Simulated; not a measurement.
# SrCd (CsCl type): a single-point run

Wanted: a converged single-point run for SrCd (CsCl type), and a check of what comes out. The structure is shown as the input types it.

Program: an electronic-structure code. Level of theory: DFT PBE, scalar-relativistic, plane waves, PAW. These are calculated values, not measurements.

1 further run of the same task is left out (it didn't finish).

### Step 1. The starting structure

It takes space group Pm-3m (No. 221, cubic). The conventional cell has a = 4.063 Å, b = 4.063 Å, c = 4.063 Å, α = 90.00°, β = 90.00°, γ = 90.00°. Sr (site symmetry m-3m) has 8 Cd at 3.52 Å as nearest neighbours. Cd (site symmetry m-3m) is surrounded by 8 Sr at 3.52 Å.

As a file:

```
Sr Cd
1.0
     4.06267    0.00000    0.00000
     0.00000    4.06267    0.00000
     0.00000    0.00000    4.06267
Sr Cd
1 1
Direct
  0.00000 0.00000 0.00000
  0.50000 0.50000 0.50000
```

### Step 2. The run

Contents of input.yaml:

```yaml
crystal:
  lattice:
    - [4.0626678088, 0.0, 0.0]
    - [0.0, 4.0626678088, 0.0]
    - [0.0, 0.0, 4.0626678088]
  atoms:
    - { symbol: Sr, position: [0.0, 0.0, 0.0] }
    - { symbol: Cd, position: [0.5, 0.5, 0.5] }
basis:
  ecutwfc: 420
  ecutrho_ratio: 1
kpoints:
  mp_grid: { grid: [8, 8, 8] }
hamiltonian:
  xc: pbe
scf:
  occupations: { method: gaussian, width: 0.05 }
  max_iter: 80
output:
  forces: true
  stress: true
```

Run with:

```bash
$ dft run input.yaml --threads 2 --pin off --max-ram 2662MiB --backend cpu --events-out ev --progress --plain --runs-dir out
```

Q: Will this input give a usable result? If not, why, and what should change?

This run ends as converged, with warnings (cutoff below recommended). Its log warns: «basis.ecutrho_ratio = 1 (ecutrho = 420 eV) is below the records' recommended 1680 eV»

In the input, basis.ecutrho_ratio is 1. The density grid can't hold the products of the orbitals.

The test: set basis.ecutrho_ratio to 4.

Of two timed runs behind this (inputs of 2 atoms), the shorter took 0.97 s of wall time and the longer 1.1 s, on 2 threads of Intel Xeon Platinum 8375C (Ice Lake). For example: PBE single point, 0.97 s. The hosts were shared, so the times are rough. The program was a development build.
